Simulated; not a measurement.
The cell is In4As3N, ordered on the zincblende lattice (P-43m) with 8 atoms a cell; cell and atoms were relaxed with r2SCAN. Space group P-43m (No. 215), cubic; a = 5.825 Å in the conventional setting, 24.71 Å³ an atom. N has 4 In at 2.26 Å; In has 1 N at 2.26 Å and 3 As at 2.62 Å; As has 4 In at 2.62 Å.

```
N In As
1.0
     5.82499    0.00000    0.00000
     0.00000    5.82499    0.00000
     0.00000    0.00000    5.82499
N In As
1 4 3
Direct
  0.00000 0.00000 0.00000
  0.77628 0.77628 0.77628
  0.22372 0.22372 0.77628
  0.22372 0.77628 0.22372
  0.77628 0.22372 0.22372
  0.50000 0.50000 0.00000
  0.50000 0.00000 0.50000
  0.00000 0.50000 0.50000
```

The questions ask for values computed with a plane-wave code on this geometry. All values are calculated for a non-magnetic cell, which may be hypothetical.

Given (4×4×4 mesh): With PBE the bands overlap by 0.30 eV (counted from 1, band 51 peaks at Γ and band 52 bottoms out at Γ–R (0.90 of the way from Γ)): no gap.

Task: How does the gap change from PBE to PBE+SOC (4×4×4)?

Result: With PBE+SOC the bands overlap by 0.37 eV (counted from 1, band 102 peaks at Γ and band 103 bottoms out at Γ–R (0.90 of the way from Γ)): no gap.

Task: What does r2SCAN give for the gap (4×4×4 mesh)?

Result: With r2SCAN the bands overlap by 0.22 eV (counted from 1, band 51 peaks at Γ and band 52 bottoms out at R): no gap.

Task: What do these levels agree on?

Result: No level opens a gap, but no hybrid is among them, and semilocal functionals can close a real gap.

Only the levels marked +SOC include spin-orbit coupling.

Where bands overlap the cell is a metal at that level, and these k meshes limit energies, forces and stress. Overlaps of a few tenths of an eV in semilocal functionals can be an artefact that a hybrid or GW lifts.

Run times: 5 timed runs behind this (inputs of 8 atoms) needed 7.2 to 32 s of wall time each (median 17 s), on 4 threads of Arm Neoverse V2. Among them: r2SCAN single point, 7.2 s; PBE band structure, 11 s; PBE relaxation, 17 s; r2SCAN relaxation, 24 s. Launch command: `dft run input.yaml --threads 4 --pin off --max-ram 6451MiB --backend cpu --events-out ev --progress --plain --runs-dir out`. Each time covers all that its run computed. The hosts were shared, so the times are rough. The program was a development build.
